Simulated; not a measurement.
Method: DFT PBE, scalar-relativistic, plane waves, PAW. Settings: cutoff 420 eV, Γ-centred meshes spaced at most about 0.3 Å⁻¹, and about 0.25 Å⁻¹ or finer for metals (2π included), Gaussian smearing. No spin polarisation.

Temperature and zero-point effects are left out.

Two relaxed structures of Bi5O2:

A.

```
CELL_PARAMETERS angstrom
-1.98327 1.98327 11.21042
1.98327 -1.98327 11.21042
1.98327 1.98327 -11.21042
ATOMIC_POSITIONS crystal
Bi 0.69327 0.69327 0.00000
Bi 0.30673 0.30673 0.00000
Bi 0.08687 0.08687 0.00000
Bi 0.91313 0.91313 0.00000
Bi 0.50000 0.50000 0.00000
O 0.75000 0.25000 0.50000
O 0.25000 0.75000 0.50000
```

B.

```
CELL_PARAMETERS angstrom
3.11478 -1.75424 0.00000
3.11478 1.75424 0.00000
-1.16117 0.00000 15.92622
ATOMIC_POSITIONS crystal
Bi 0.00000 0.00000 0.00000
Bi 0.81995 0.81995 0.21707
Bi 0.18005 0.18005 0.78293
Bi 0.38646 0.38646 0.39393
Bi 0.61354 0.61354 0.60607
O 0.65531 0.65531 0.91860
O 0.34469 0.34469 0.08141
```

Question: Which is lower in energy, and by how much?

Answer: A is lower, by 68 meV/atom. A has space group I4/mmm (No. 139), 25.2 Å³/atom and no gap on its mesh; B has space group C2/m (No. 12), 24.9 Å³/atom and no gap. Counting Bi atoms around O (those within 1.25 times the shortest such distance or 1.15 times the sum of covalent radii; a plus sign parts nearer from farther groups), A has O 4 and B has O 3+2. In A, around Bi on a site of symmetry 4mm lie 4 O at 2.36 Å, 12 Bi at 3.68–3.97 Å and 1 Bi at 4.33 Å; around Bi on a second site of symmetry 4mm lie 4 Bi at 3.41 Å, 4 Bi at 3.68 Å and 5 Bi at 3.90–3.97 Å; around O lie 4 Bi at 2.36 Å and 4 O at 2.80 Å; 1 more site not described. In B, Bi on a site of symmetry 2/m is surrounded by 6 O at 2.43 Å; around Bi on a site of symmetry m lie 2 O at 2.80 Å, 9 Bi at 3.32–3.72 Å, 1 O at 3.54 Å, 1 Bi at 4.05 Å, 1 O at 4.05 Å and 3 Bi at 4.25–4.36 Å; around O lie 3 Bi at 2.43 Å and 2 Bi at 2.80 Å; 1 more site not described. Both come from invented guesses.

Spin–orbit coupling, which can matter for Bi, is left out. In I4/mmm, C2/m an odd number of electrons in the primitive cell allows no gap without spin; a larger cell or a magnetic state could open one. Cells relaxed within their symmetry can be saddle points.
